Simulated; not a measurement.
Method: DFT PBE, scalar-relativistic, plane waves, PAW. All cells share a 420 eV cutoff and Γ-centred k meshes spaced at most about 0.3 Å⁻¹ (about 0.25 or finer for metals, 2π included). No spin polarisation.

These are static total energies at zero pressure.

Compare these two cells of ZnCd5O6, each relaxed at this level.

A.

```yaml
crystal:
  lattice:
    - [3.55248, 0.00000, 0.00000]
    - [0.00000, 3.55248, 0.00000]
    - [0.00000, 0.00000, 15.25382]
  atoms:
    - { symbol: Zn, position: [0.50000, 0.50000, 0.00000] }
    - { symbol: Cd, position: [0.00000, 0.00000, 0.84838] }
    - { symbol: Cd, position: [0.00000, 0.00000, 0.15162] }
    - { symbol: Cd, position: [0.50000, 0.50000, 0.32585] }
    - { symbol: Cd, position: [0.00000, 0.00000, 0.50000] }
    - { symbol: Cd, position: [0.50000, 0.50000, 0.67415] }
    - { symbol: O, position: [0.50000, 0.00000, 0.06443] }
    - { symbol: O, position: [0.00000, 0.50000, 0.23869] }
    - { symbol: O, position: [0.50000, 0.00000, 0.41291] }
    - { symbol: O, position: [0.00000, 0.50000, 0.58709] }
    - { symbol: O, position: [0.50000, 0.00000, 0.76131] }
    - { symbol: O, position: [0.00000, 0.50000, 0.93557] }
```

B.

```yaml
crystal:
  lattice:
    - [3.34317, 0.00000, 0.00000]
    - [0.00000, 3.34317, 0.00000]
    - [0.00000, 0.00000, 14.02396]
  atoms:
    - { symbol: Zn, position: [0.50000, 0.50000, 0.50000] }
    - { symbol: Cd, position: [0.00000, 0.00000, 0.00000] }
    - { symbol: Cd, position: [0.50000, 0.50000, 0.17230] }
    - { symbol: Cd, position: [0.00000, 0.00000, 0.34102] }
    - { symbol: Cd, position: [0.00000, 0.00000, 0.65898] }
    - { symbol: Cd, position: [0.50000, 0.50000, 0.82770] }
    - { symbol: O, position: [0.00000, 0.00000, 0.17103] }
    - { symbol: O, position: [0.50000, 0.50000, 0.34794] }
    - { symbol: O, position: [0.00000, 0.00000, 0.50000] }
    - { symbol: O, position: [0.50000, 0.50000, 0.65206] }
    - { symbol: O, position: [0.00000, 0.00000, 0.82897] }
    - { symbol: O, position: [0.50000, 0.50000, 0.00000] }
```

Question: Which would you expect to be lower, and how large is the difference?

Answer: A is lower, by 31 meV/atom. A has Zn and Cd ordered on zinc blende sites, space group P-4m2 (No. 115), 16.0 Å³/atom and no gap on its mesh; B has Zn and Cd ordered on rock salt sites, space group P4/mmm (No. 123), 13.1 Å³/atom and no gap. Counting O atoms around Cd and Zn (those within 1.25 times the shortest such distance or 1.15 times the sum of covalent radii, 1.27 where that leaves under three; a plus sign parts nearer from farther groups), A has Zn 4, Cd 4 and B has Zn 2+4, Cd 6. The lower one is the more open, so pressure narrows the difference. Both come from invented guesses.

The zero gap of P-4m2, P4/mmm may come from the functional, which often closes small gaps. Cells relaxed within their symmetry can be saddle points.
